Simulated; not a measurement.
# The perfect (7,0) GaN nanotube

Wanted: the relaxed geometry and the bands of the (7,0) GaN nanotube.

Method: DFT PBE, plane waves, PAW; relaxation of a wire's period, in the first sound run; inputs show where later runs differ.

## 1. Starting point

The cell holds 28 atoms: 14 Ga and 14 N. Its edges and angles: a = 13.940 Å, b = 13.761 Å, c = 5.550 Å, α = 90.0°, β = 90.0°, γ = 90.0°. Vacuum lies along a and b. The structure's axis is c.

Coordinates:

```cif
data_structure
_symmetry_space_group_name_H-M 'P 1'
_symmetry_Int_Tables_number 1
_cell_length_a 13.9400
_cell_length_b 13.7610
_cell_length_c 5.5500
_cell_angle_alpha 90.000
_cell_angle_beta 90.000
_cell_angle_gamma 90.000
_cell_volume 1064.65
loop_
_atom_site_label
_atom_site_type_symbol
_atom_site_fract_x
_atom_site_fract_y
_atom_site_fract_z
_atom_site_occupancy
Ga1 Ga 0.26926 0.61255 0.00000 1
Ga2 Ga 0.26926 0.38743 0.00000 1
Ga3 Ga 0.44300 0.75290 0.00000 1
Ga4 Ga 0.44300 0.24708 0.00000 1
Ga5 Ga 0.65966 0.70281 0.00000 1
Ga6 Ga 0.65966 0.29717 0.00000 1
Ga7 Ga 0.75608 0.49999 0.00000 1
N8 N 0.26926 0.61255 0.33333 1
N9 N 0.26926 0.38743 0.33333 1
N10 N 0.44300 0.75290 0.33333 1
N11 N 0.44300 0.24708 0.33333 1
N12 N 0.65966 0.70281 0.33333 1
N13 N 0.65966 0.29717 0.33333 1
N14 N 0.75608 0.49999 0.33333 1
Ga15 Ga 0.24390 0.49999 0.50000 1
Ga16 Ga 0.34032 0.70281 0.50000 1
Ga17 Ga 0.34032 0.29717 0.50000 1
Ga18 Ga 0.55697 0.75290 0.50000 1
Ga19 Ga 0.55697 0.24708 0.50000 1
Ga20 Ga 0.73072 0.61255 0.50000 1
Ga21 Ga 0.73072 0.38743 0.50000 1
N22 N 0.24390 0.49999 0.83333 1
N23 N 0.34032 0.70281 0.83333 1
N24 N 0.34032 0.29717 0.83333 1
N25 N 0.55697 0.75290 0.83333 1
N26 N 0.55697 0.24708 0.83333 1
N27 N 0.73072 0.61255 0.83333 1
N28 N 0.73072 0.38743 0.83333 1
```

## 2. Relaxing the period

Band widths follow the bond lengths, so the wire is relaxed first. The atoms and the third cell vector are free; the box across stays fixed as vacuum. A Fermi-Dirac smearing is set since the result may be a metal. The pressure printed is a third of the stress's trace over the whole box, vacuum included; only the stress along the axis is relaxed.

Input file input.yaml:

```yaml
crystal:
  lattice:
    - [13.94, 0.0, 0.0]
    - [0.0, 13.761, 0.0]
    - [0.0, 0.0, 5.55]
  atoms:
    - { symbol: Ga, position: [0.269263037, 0.612546526, 0.0] }
    - { symbol: Ga, position: [0.269263037, 0.387431802, 0.0] }
    - { symbol: Ga, position: [0.443004822, 0.752903261, 0.0] }
    - { symbol: Ga, position: [0.443004822, 0.247075067, 0.0] }
    - { symbol: Ga, position: [0.659657284, 0.702810523, 0.0] }
    - { symbol: Ga, position: [0.659657284, 0.297167806, 0.0] }
    - { symbol: Ga, position: [0.7560767, 0.499989164, 0.0] }
    - { symbol: "N", position: [0.269263037, 0.612546526, 0.333333333] }
    - { symbol: "N", position: [0.269263037, 0.387431802, 0.333333333] }
    - { symbol: "N", position: [0.443004822, 0.752903261, 0.333333333] }
    - { symbol: "N", position: [0.443004822, 0.247075067, 0.333333333] }
    - { symbol: "N", position: [0.659657284, 0.702810523, 0.333333333] }
    - { symbol: "N", position: [0.659657284, 0.297167806, 0.333333333] }
    - { symbol: "N", position: [0.7560767, 0.499989164, 0.333333333] }
    - { symbol: Ga, position: [0.243902439, 0.499989164, 0.5] }
    - { symbol: Ga, position: [0.340321855, 0.702810523, 0.5] }
    - { symbol: Ga, position: [0.340321855, 0.297167806, 0.5] }
    - { symbol: Ga, position: [0.556974317, 0.752903261, 0.5] }
    - { symbol: Ga, position: [0.556974317, 0.247075067, 0.5] }
    - { symbol: Ga, position: [0.730716101, 0.612546526, 0.5] }
    - { symbol: Ga, position: [0.730716101, 0.387431802, 0.5] }
    - { symbol: "N", position: [0.243902439, 0.499989164, 0.833333333] }
    - { symbol: "N", position: [0.340321855, 0.702810523, 0.833333333] }
    - { symbol: "N", position: [0.340321855, 0.297167806, 0.833333333] }
    - { symbol: "N", position: [0.556974317, 0.752903261, 0.833333333] }
    - { symbol: "N", position: [0.556974317, 0.247075067, 0.833333333] }
    - { symbol: "N", position: [0.730716101, 0.612546526, 0.833333333] }
    - { symbol: "N", position: [0.730716101, 0.387431802, 0.833333333] }
kpoints:
  mp_grid: { grid: [1, 1, 15] }
scf:
  occupations: { method: fermi_dirac, width: 0.05 }
hamiltonian:
  xc: pbe
relax:
  cell: { fix: [a, b, alpha, beta, gamma] }
  max_steps: 45
  f_tol: 0.03
```

Command:

```bash
dft run input.yaml --threads 4 --pin off --max-ram 16384MiB --backend cpu --events-out ev --progress --plain --runs-dir out
```

Numbers of over 12 decimals in the logs are rounded to 6 here.

The log of the run:

```text
Engine: dft, aarch64-unknown-linux-gnu
Pseudopotentials: kind: paw
Pseudopotential: Ga, paw, valence charge 13, recommended cutoff 420 eV (normal), Ga.paw
Pseudopotential: N, paw, valence charge 5, recommended cutoff 420 eV (normal), N.paw
Functional definition: PBE
  parameter kappa = 0.804
  parameter beta = 0.066725
  exchange = pbe_x(kappa = kappa, mu = beta*pi^2/3)
  correlation = pbe_c(beta = beta)
Crystal: 28 atoms, lattice volume = 1064.647 Å³
Basis set: ecut = 420 eV, 20801 PW (Γ), exchange–correlation on 192×192×80 points (8 copies of the dense FFT grid, shifted against one another)
Bands: 154, of which v1, the nominal top of the filled ones, is band 126 counted from 1 (125 counted from 0)
Symmetry: 4 space group operations
Space group: Pmc21 (ITA 26), of the structure as read, at distance tolerance 1.0e-4 Å
k-points: 8 of 15 (time reversal used)
Non-local potential: Ga, projectors of the file, l = 0: 2, l = 1: 2, l = 2: 3, l = 3: 1
Non-local potential: N, projectors of the file, l = 0: 2, l = 1: 2, l = 2: 1
PAW form: soft (Blöchl's): semilocal exchange-correlation on the pseudo side does not see the compensation charge
PAW one-centre angular grid: Ga, 590 points (default); XC on 64 Gauss nodes
PAW one-centre angular grid: N, 110 points (default); XC on 64 Gauss nodes
Initial density: superposition of atomic densities (neutral atoms: chi_scale 0, normalization atom), corrected by the library's trained network
Initial wavefunctions: pseudopotential atomic-orbital guess
Functional: x = pbe(κ = 0.804, μ = 0.219515), c = pbe(β = 0.066725)
SCF iter   1: F=—  HF=-58337.790213 eV  |F-HF|=—  |Δ(HF+E_count)|=         —  Δρ=1.74e-3  dr2=2.27e-2  ethr=1.77e-3  ⟨swp⟩=5.9  Hψ=5111  notcnv=0  defer=57
preconditioner: auto → Resta (q_TF=auto, 2.146 Å⁻¹)  ε∞=2.5  [insulator: Δε(μ)=1.812 eV  Ē_g=14.745 eV  σ=0.050 eV  W_gap=1.00  n_scr=162 (ndim 8)  ℏωp=18.1 eV  f_vac=0.587  D(μ)=0.00/eV (n_scr^D=0)  ε∞_Penn≈2.5  vacuum switching on, ρ_ref=1.6e-2 e/Å³]
SCF iter   2: F=—  HF=-58337.807357 eV  |F-HF|=—  |Δ(HF+E_count)|=   1.71e-2  Δρ=8.00e-4  dr2=3.53e-3  ethr=9.02e-6  ⟨swp⟩=2.0  Hψ=1803  notcnv=0  defer=181
SCF iter   3: F=—  HF=-58337.815231 eV  |F-HF|=—  |Δ(HF+E_count)|=   7.87e-3  Δρ=3.54e-4  dr2=8.37e-4  ethr=1.40e-6  ⟨swp⟩=2.0  Hψ=1416  notcnv=0  defer=181
SCF iter   4: F=—  HF=-58337.817148 eV  |F-HF|=—  |Δ(HF+E_count)|=   1.92e-3  Δρ=6.56e-5  dr2=3.23e-5  ethr=3.32e-7  ⟨swp⟩=2.0  Hψ=2079  notcnv=0  defer=181
SCF iter   5: F=—  HF=-58337.817114 eV  |F-HF|=—  |Δ(HF+E_count)|=   3.38e-5  Δρ=2.56e-5  dr2=5.22e-6  ethr=1.28e-8  ⟨swp⟩=2.0  Hψ=2059  notcnv=0  defer=181
SCF iter   6: F=—  HF=-58337.817117 eV  |F-HF|=—  |Δ(HF+E_count)|=   3.21e-6  Δρ=9.21e-6  dr2=8.34e-7  ethr=2.07e-9  ⟨swp⟩=2.0  Hψ=2059  notcnv=0  defer=181
SCF iter   7: F=—  HF=-58337.817118 eV  |F-HF|=—  |Δ(HF+E_count)|=   9.99e-7  Δρ=5.71e-6  dr2=4.18e-7  ethr=3.31e-10  ⟨swp⟩=2.0  Hψ=2059  notcnv=0  defer=181
SCF iter   8: F=-58337.817118 eV  HF=-58337.817118 eV  |F-HF|=1.44e-8  |Δ(HF+E_count)|=   4.97e-8  Δρ=1.08e-6  dr2=7.48e-9  ethr=3.97e-11  ⟨swp⟩=3.0  Hψ=3795  notcnv=0
SCF 1 converged in 8 iterations: F = -58337.817118 eV  dr2 = 7.48e-9
  greatest PAW one-centre occupation: 0.996 electrons in one spin orbital (limit 2), on the Ga atom at site 0 (counted from 0), in its partial waves of l = 2
relax step   1: F+E_penalty+E_count = -58337.81711815 eV  Δ(F+E_penalty+E_count) = +0.000e0 eV  max|allowed force component| = 7.739e-1 eV/Å  Δτ_max = 0.0000 Å  P = +1.480 GPa  Ω = 1064.647 Å³  fix = [a, b, alpha, beta, gamma]  reactions: a +1.800, b +1.801 GPa  (8 SCF iters, dr2 threshold 1.00e-7 eV, accepted)
Crystal: 28 atoms, lattice volume = 1061.009 Å³
Basis set: ecut = 420 eV, 20733 PW (Γ), exchange–correlation on 192×192×80 points (8 copies of the dense FFT grid, shifted against one another)
Initial density: handed on by an earlier stage of this run
Initial wavefunctions: those handed on with the density
iter 1 solved again at ethr=6.32e-4 eV; its pass at ethr=3.10e-3 eV (dr2=1.59e0 eV) is discarded
SCF iter   1: F=—  HF=-58339.049155 eV  |F-HF|=—  |Δ(HF+E_count)|=         —  Δρ=7.99e-3  dr2=1.60e0  ethr=6.32e-4  ⟨swp⟩=4.2  Hψ=5348  notcnv=0  defer=1
preconditioner: auto → Resta (q_TF=auto, 2.147 Å⁻¹)  ε∞=2.5  [insulator: Δε(μ)=1.899 eV  Ē_g=14.714 eV  σ=0.050 eV  W_gap=1.00  n_scr=162 (ndim 8)  ℏωp=18.1 eV  f_vac=0.583  D(μ)=0.00/eV (n_scr^D=0)  ε∞_Penn≈2.5  vacuum switching on, ρ_ref=1.6e-2 e/Å³]
SCF iter   2: F=—  HF=-58338.613115 eV  |F-HF|=—  |Δ(HF+E_count)|=   4.36e-1  Δρ=3.10e-3  dr2=8.99e-2  ethr=6.32e-4  ⟨swp⟩=4.8  Hψ=1974  notcnv=0  defer=20
SCF iter   3: F=—  HF=-58338.589215 eV  |F-HF|=—  |Δ(HF+E_count)|=   2.39e-2  Δρ=9.82e-4  dr2=5.61e-3  ethr=3.57e-5  ⟨swp⟩=2.0  Hψ=1840  notcnv=0  defer=49
SCF iter   4: F=—  HF=-58338.589022 eV  |F-HF|=—  |Δ(HF+E_count)|=   1.93e-4  Δρ=3.68e-4  dr2=1.18e-3  ethr=2.23e-6  ⟨swp⟩=2.0  Hψ=2153  notcnv=0  defer=49
SCF iter   5: F=—  HF=-58338.588484 eV  |F-HF|=—  |Δ(HF+E_count)|=   5.38e-4  Δρ=1.13e-4  dr2=7.76e-5  ethr=4.67e-7  ⟨swp⟩=2.0  Hψ=2196  notcnv=0  defer=49
SCF iter   6: F=—  HF=-58338.588520 eV  |F-HF|=—  |Δ(HF+E_count)|=   3.61e-5  Δρ=3.40e-5  dr2=1.35e-5  ethr=3.08e-8  ⟨swp⟩=2.0  Hψ=1513  notcnv=0  defer=49
SCF iter   7: F=-58338.588517 eV  HF=-58338.588517 eV  |F-HF|=3.96e-7  |Δ(HF+E_count)|=   2.89e-6  Δρ=1.17e-5  dr2=1.76e-6  ethr=1.11e-9  ⟨swp⟩=4.6  Hψ=4280  notcnv=0
SCF 2 converged in 7 iterations: F = -58338.588517 eV  dr2 = 1.76e-6
  greatest PAW one-centre occupation: 0.996 electrons in one spin orbital (limit 2), on the Ga atom at site 20 (counted from 0), in its partial waves of l = 2
relax step   2: F+E_penalty+E_count = -58338.58851653 eV  Δ(F+E_penalty+E_count) = -7.714e-1 eV  max|allowed force component| = 2.278e-1 eV/Å  Δτ_max = 0.1120 Å  P = +0.584 GPa  Ω = 1061.009 Å³  energy of the carried Pulay correction = +3.255e-3 eV  fix = [a, b, alpha, beta, gamma]  reactions: a +0.731, b +0.733 GPa  (7 SCF iters, dr2 threshold 2.80e-6 eV, accepted)
Crystal: 28 atoms, lattice volume = 1058.325 Å³
Basis set: ecut = 420 eV, 20685 PW (Γ), exchange–correlation on 192×192×80 points (8 copies of the dense FFT grid, shifted against one another)
iter 1 solved again at ethr=1.46e-4 eV; its pass at ethr=3.10e-3 eV (dr2=3.67e-1 eV) is discarded
SCF iter   1: F=—  HF=-58338.768586 eV  |F-HF|=—  |Δ(HF+E_count)|=         —  Δρ=4.67e-3  dr2=3.84e-1  ethr=1.46e-4  ⟨swp⟩=5.5  Hψ=4570  notcnv=0  defer=1
[...]
relax step   4: F+E_penalty+E_count = -58338.66494107 eV  Δ(F+E_penalty+E_count) = -1.171e-3 eV  max|allowed force component| = 7.084e-3 eV/Å  Δτ_max = 0.0063 Å  P = +0.020 GPa  Ω = 1058.034 Å³  energy of the carried Pulay correction = +5.925e-3 eV  fix = [a, b, alpha, beta, gamma]  reactions: a +0.013, b +0.018 GPa  (7 SCF iters, dr2 threshold 2.92e-8 eV, accepted)
Initial wavefunctions: pseudopotential atomic-orbital guess (no wavefunctions were taken with the density)
iter 1 solved again at ethr=4.31e-8 eV; its pass at ethr=3.10e-3 eV (dr2=1.09e-4 eV) is discarded
SCF iter   1: F=—  HF=-58338.659817 eV  |F-HF|=—  |Δ(HF+E_count)|=         —  Δρ=2.07e-5  dr2=6.35e-7  ethr=4.31e-8  ⟨swp⟩=4.0  Hψ=9210  notcnv=0
preconditioner: auto → Resta (q_TF=auto, 2.148 Å⁻¹)  ε∞=2.5  [insulator: Δε(μ)=1.926 eV  Ē_g=14.758 eV  σ=0.050 eV  W_gap=1.00  n_scr=162 (ndim 8)  ℏωp=18.1 eV  f_vac=0.580  D(μ)=0.00/eV (n_scr^D=0)  ε∞_Penn≈2.5  vacuum switching on, ρ_ref=1.6e-2 e/Å³]
SCF iter   2: F=—  HF=-58338.659710 eV  |F-HF|=—  |Δ(HF+E_count)|=   1.06e-4  Δρ=1.09e-5  dr2=2.63e-7  ethr=2.52e-10  ⟨swp⟩=2.0  Hψ=2240  notcnv=0
SCF iter   3: F=—  HF=-58338.659711 eV  |F-HF|=—  |Δ(HF+E_count)|=   5.52e-7  Δρ=4.03e-6  dr2=3.86e-8  ethr=1.04e-10  ⟨swp⟩=2.0  Hψ=2119  notcnv=0
SCF iter   4: F=—  HF=-58338.659711 eV  |F-HF|=—  |Δ(HF+E_count)|=   7.51e-8  Δρ=4.02e-7  dr2=1.50e-9  ethr=1.53e-11  ⟨swp⟩=2.0  Hψ=2240  notcnv=0
SCF iter   5: F=—  HF=-58338.659711 eV  |F-HF|=—  |Δ(HF+E_count)|=  1.02e-10  Δρ=1.96e-7  dr2=3.29e-10  ethr=1.00e-12  ⟨swp⟩=5.0  Hψ=4403  notcnv=0
SCF iter   6: F=-58338.659711 eV  HF=-58338.659711 eV  |F-HF|=1.53e-10  |Δ(HF+E_count)|=  5.82e-11  Δρ=6.32e-8  dr2=3.17e-11  ethr=1.00e-12  ⟨swp⟩=4.0  Hψ=3608  notcnv=0
SCF 5 converged in 6 iterations: F = -58338.659711 eV  dr2 = 3.17e-11
  greatest PAW one-centre occupation: 0.996 electrons in one spin orbital (limit 2), on the Ga atom at site 4 (counted from 0), in its partial waves of l = 2
relax step   5: F+E_penalty+E_count = -58338.65971100 eV  Δ(F+E_penalty+E_count) = +5.230e-3 eV  max|allowed force component| = 7.123e-3 eV/Å  Δτ_max = 0.0000 Å  P = +0.013 GPa  Ω = 1058.034 Å³  fix = [a, b, alpha, beta, gamma]  reactions: a +0.011, b +0.018 GPa  stress off target by 9.32e-3 GPa on what of the cell is left free  SCF on the basis re-selected at this cell (its energy is not comparable with the rows above)  (6 SCF iters)
basis re-selected at this cell: Δ(F+E_penalty+E_count) = +5.230e-3 eV, ΔP = -0.007 GPa vs the last step (what re-selecting the basis moved, of the pressure what is left beyond the Pulay correction that the steps carried, after the strain that the cell walked since its last selection, with what the two solves' SCF thresholds leave and, on support functions, any second-order correction that the steps lacked; it is no m [...]
SCF converged after 6 iterations
Free energy (F): -58338.659711 eV
Harris-Foulkes:  -58338.659711 eV  (|F-HF|=1.53e-10)
Internal energy: -58338.659711 eV  (E = F + TS)
E sigma→0 (E₀):  -58338.659711 eV
Fermi energy:    -0.011967 eV
--- Per-component energies (eV) ---
  E_band       = -2701.817024
  E_kinetic    = 3419.118861
  E_local      = -86472.041537  (includes V_loc(G=0)·N_el)
  E_nonlocal   = 6620.776855
  E_hartree    = 40829.690493
  E_xc         = -1787.771257
  E_vxc        = -1853.959425  (∫ρ·V_xc dr)
  E_paw        = -29656.236980  (= ΣΔE_a)
  E_vpaw       = -6075.092043  (= ΣTr[D̂ρ^β])
  E_aug_tail   = -0.000551  (compensation charges beyond the density's cutoff)
  E_ewald      = 8707.804405
  E_smearing   = -0.000000  (= −TS)
  E_closure    = -0.000000  (closes the sum)
  Σ components = -58338.659711   (vs F -58338.659711, Δ=0.00e0)
--- Forces (eV/Å), atoms counted from 1 ---
  atom   1  Ga    -0.00658990     0.00353115    -0.00140378
  atom   2  Ga    -0.00658990    -0.00353115    -0.00140378
  atom   3  Ga    -0.00154728     0.00712337    -0.00173570
  atom   4  Ga    -0.00154728    -0.00712337    -0.00173570
  atom   5  Ga     0.00454057     0.00606835    -0.00162408
  atom   6  Ga     0.00454057    -0.00606835    -0.00162408
  atom   7  Ga     0.00708870     0.00000000    -0.00117523
  atom   8  N      0.00231402    -0.00086049     0.00130327
  atom   9  N      0.00231402     0.00086049     0.00130327
  atom  10  N      0.00083836    -0.00326831     0.00181841
  atom  11  N      0.00083836     0.00326831     0.00181841
  atom  12  N     -0.00207797    -0.00223052     0.00167639
  atom  13  N     -0.00207797     0.00223052     0.00167639
  atom  14  N     -0.00202687    -0.00000000     0.00110491
  atom  15  Ga    -0.00708870     0.00000000    -0.00117523
  atom  16  Ga    -0.00454057     0.00606835    -0.00162408
  atom  17  Ga    -0.00454057    -0.00606835    -0.00162408
  atom  18  Ga     0.00154728     0.00712337    -0.00173570
  atom  19  Ga     0.00154728    -0.00712337    -0.00173570
  atom  20  Ga     0.00658990     0.00353115    -0.00140378
  atom  21  Ga     0.00658990    -0.00353115    -0.00140378
  atom  22  N      0.00202687    -0.00000000     0.00110491
  atom  23  N      0.00207797    -0.00223052     0.00167639
  atom  24  N      0.00207797     0.00223052     0.00167639
  atom  25  N     -0.00083836    -0.00326831     0.00181841
  atom  26  N     -0.00083836     0.00326831     0.00181841
  atom  27  N     -0.00231402    -0.00086049     0.00130327
  atom  28  N     -0.00231402     0.00086049     0.00130327
  max |Σ_I F_I| component: 2.57e-6 eV/Å
--- Stress (GPa, compression-positive) ---
        0.011348      -0.000000      -0.000000
       -0.000000       0.017928       0.000000
       -0.000000       0.000000       0.009321
  P = ⅓ Tr σ = 0.0129 GPa (0.129 kbar)
--- Relaxed structure (4 steps of the walk, 4 accepted, 1 SCFs on fresh bases) ---
  F+E_penalty+E_count = -58338.65971100 eV   max|allowed force component| = 7.123e-3 eV/Å   (the final SCF, on the basis selected at the relaxed cell)
  cell:  # Å, volume = 1058.0339 Å³
    - [13.94, 0.0, 0.0]
    - [0.0, 13.761, 0.0]
    - [0.0, 0.0, 5.515524]
  atoms:
    - { symbol: Ga, position: [0.268518, 0.612799, -0.00126282] }
    - { symbol: Ga, position: [0.268518, 0.387180, -0.00126282] }
    - { symbol: Ga, position: [0.442860, 0.753298, -0.00128275] }
    - { symbol: Ga, position: [0.442860, 0.246680, -0.00128275] }
    - { symbol: Ga, position: [0.660109, 0.703190, -0.001279] }
    - { symbol: Ga, position: [0.660109, 0.296788, -0.001279] }
    - { symbol: Ga, position: [0.756968, 0.499989, -0.00125993] }
    - { symbol: N, position: [0.258471, 0.617717, 0.334617] }
    - { symbol: N, position: [0.258471, 0.382262, 0.334617] }
    - { symbol: N, position: [0.440396, 0.764286, 0.334588] }
    - { symbol: N, position: [0.440396, 0.235692, 0.334588] }
    - { symbol: N, position: [0.667048, 0.712025, 0.334602] }
    - { symbol: N, position: [0.667048, 0.287953, 0.334602] }
    - { symbol: N, position: [0.768144, 0.499989, 0.334630] }
    - { symbol: Ga, position: [0.243011, 0.499989, 0.498740] }
    - { symbol: Ga, position: [0.339870, 0.703190, 0.498721] }
    - { symbol: Ga, position: [0.339870, 0.296788, 0.498721] }
    - { symbol: Ga, position: [0.557119, 0.753298, 0.498717] }
    - { symbol: Ga, position: [0.557119, 0.246680, 0.498717] }
    - { symbol: Ga, position: [0.731461, 0.612799, 0.498737] }
    - { symbol: Ga, position: [0.731461, 0.387180, 0.498737] }
    - { symbol: N, position: [0.231835, 0.499989, 0.834630] }
    - { symbol: N, position: [0.332931, 0.712025, 0.834602] }
    - { symbol: N, position: [0.332931, 0.287953, 0.834602] }
    - { symbol: N, position: [0.559583, 0.764286, 0.834588] }
    - { symbol: N, position: [0.559583, 0.235692, 0.834588] }
    - { symbol: N, position: [0.741509, 0.617717, 0.834617] }
    - { symbol: N, position: [0.741509, 0.382262, 0.834617] }
```

The job ended after 6.5 min (4 threads of Arm Neoverse N1, shared host; peak memory 3.3 GiB; 25 min of CPU time).

The steps of the relaxation:

```csv
step,energy less that of the first step (eV),largest force component (eV/Å),pressure (GPa),volume (Å³)
1,0.0000,0.7739,1.48,1064.65
2,-0.7714,0.2278,0.58,1061.01
3,-0.8467,0.0173,-0.11,1058.33
4,-0.8478,0.0071,0.02,1058.03
5*,-0.8426,0.0071,0.01,1058.03
```

Relaxation steps marked * repeat the geometry before them on a plane-wave basis chosen anew for their cell, so energy and pressure can jump there.

The run keeps the 4 symmetry operations that it works with, so distortions that break them were not tested.

```csv
cell as run,before,after,change
c (Å),5.550,5.516,-0.6 %
```

The atoms that moved most (Å, along periodic axes as changes of fractional coordinates times the final cell, across vacuum about the mean position):

```csv
atom,dx,dy,dz,length
N22,-0.168,0.000,0.007,0.168
N14,0.168,0.000,0.007,0.168
N27,0.150,0.071,0.007,0.167
N28,0.150,-0.071,0.007,0.167
N8,-0.150,0.071,0.007,0.167
N9,-0.150,-0.071,0.007,0.167
N24,-0.103,-0.127,0.007,0.164
N13,0.103,-0.127,0.007,0.164
```

Final coordinates:

```xyz
28
Lattice="13.9400 0.0000 0.0000 0.0000 13.7610 0.0000 0.0000 0.0000 5.5155" Properties=species:S:1:pos:R:3
Ga    3.7431    8.4327   -0.0070
Ga    3.7431    5.3280   -0.0070
Ga    6.1735   10.3661   -0.0071
Ga    6.1735    3.3946   -0.0071
Ga    9.2019    9.6766   -0.0071
Ga    9.2019    4.0841   -0.0071
Ga   10.5521    6.8804   -0.0069
N     3.6031    8.5004    1.8456
N     3.6031    5.2603    1.8456
N     6.1391   10.5173    1.8454
N     6.1391    3.2434    1.8454
N     9.2986    9.7982    1.8455
N     9.2986    3.9625    1.8455
N    10.7079    6.8804    1.8457
Ga    3.3876    6.8804    2.7508
Ga    4.7378    9.6766    2.7507
Ga    4.7378    4.0841    2.7507
Ga    7.7662   10.3661    2.7507
Ga    7.7662    3.3946    2.7507
Ga   10.1966    8.4327    2.7508
Ga   10.1966    5.3280    2.7508
N     3.2318    6.8804    4.6034
N     4.6411    9.7982    4.6033
N     4.6411    3.9625    4.6033
N     7.8006   10.5173    4.6032
N     7.8006    3.2434    4.6032
N    10.3366    8.5004    4.6033
N    10.3366    5.2603    4.6033
```

Numbers from this step:

```
cell length along the wire : 5.516 Å
```

The cell's length comes to 5.516 Å with spin left out.

(Continued in part 2 of 3.)

[Logs are printed without paths, hosts, clocks, repeated set-up lines and the standing remarks that a program may print on its own settings, such as how far it seeks lower states.]

[Hosts, paths, dates, database ids (printed as entryN), source tags and the programs' standing remarks are cut or masked in the printed files.]
